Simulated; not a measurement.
## InBiO2: rattling a relaxed structure

The cell was found from a structure generator's guess, not taken from experiment.

Method: DFT PBE, scalar-relativistic, plane waves, PAW. Settings: cutoff 420 eV, Γ-centred mesh 12×12×6 on the computed 4-atom cell, Gaussian smearing of 0.10 eV; no spin polarisation.

The cell below (4 atoms, space group P3m1 (No. 156)) is relaxed within its symmetry.

```cif
data_structure
_symmetry_space_group_name_H-M 'P 1'
_symmetry_Int_Tables_number 1
_cell_length_a 3.3712
_cell_length_b 3.3712
_cell_length_c 6.9528
_cell_angle_alpha 90.000
_cell_angle_beta 90.000
_cell_angle_gamma 120.000
_cell_volume 68.43
loop_
_atom_site_label
_atom_site_type_symbol
_atom_site_fract_x
_atom_site_fract_y
_atom_site_fract_z
_atom_site_occupancy
In1 In 0.00000 0.00000 0.00631 1
Bi1 Bi 0.33333 0.66667 0.49975 1
O1 O 0.33333 0.66667 0.17885 1
O2 O 0.66667 0.33333 0.86010 1
```

For the test a repeat of it with 8 atoms (edges 3.37, 5.84, 6.95 Å) was strained at random (σ = 1.5 % a component), the atoms were moved at random (σ = 0.15 Å), and all was relaxed again on a coarse 6×4×4 mesh (in the run’s order of axes) with 0.20 eV smearing, with no symmetry imposed.

No dispersion correction is applied, so the spacing and binding between layers, chains or molecules are poorly described. These runs have no spin–orbit coupling, which can matter for Bi.

Task: What happens?

Result: It doesn't return. The energy falls by 63 meV/atom on that mesh, the volume changes by 1.7 %, and the end has space group C2/m (No. 12) at a loose tolerance. Relaxed again on a 12×12×6 mesh with 0.10 eV smearing, the new structure lies 58 meV/atom below the first (mesh in the axes of the run's cell; the cell below is made exact in the group named). Space group R-3m (No. 166), trigonal, a = 3.391 Å, c = 20.942 Å. Around In lie 6 O at 2.24 Å; Bi is surrounded by 2 O at 2.40 Å; O has 3 In at 2.24 Å and 1 Bi at 2.40 Å.

Space group R-3m:H (No. 166). a = 3.391 Å, b = 3.391 Å, c = 20.942 Å, α = 90.00°, β = 90.00°, γ = 120.00°
```tsv
atom	site	symmetry	x	y	z
In	3b	-3m	0.6667	0.3333	0.8333
Bi	3a	-3m	0.0000	0.0000	0.0000
O	6c	3m	0.3333	0.6667	0.7811
```

Wall times, where recorded: PBE single point (8 atoms), 9.8 s; PBE cell relaxation (3 runs, 4 to 8 atoms), 57 s to 3.2 min each. They ran on one thread of Intel Xeon 6975P-C (Granite Rapids). Launch command: `dft run input.yaml --threads 1 --pin off --max-ram 2560MiB --backend cpu --events-out ev --progress --plain --runs-dir out`. Each time covers all that its run computed. The hosts were shared, so the times are rough. The program was a development build.
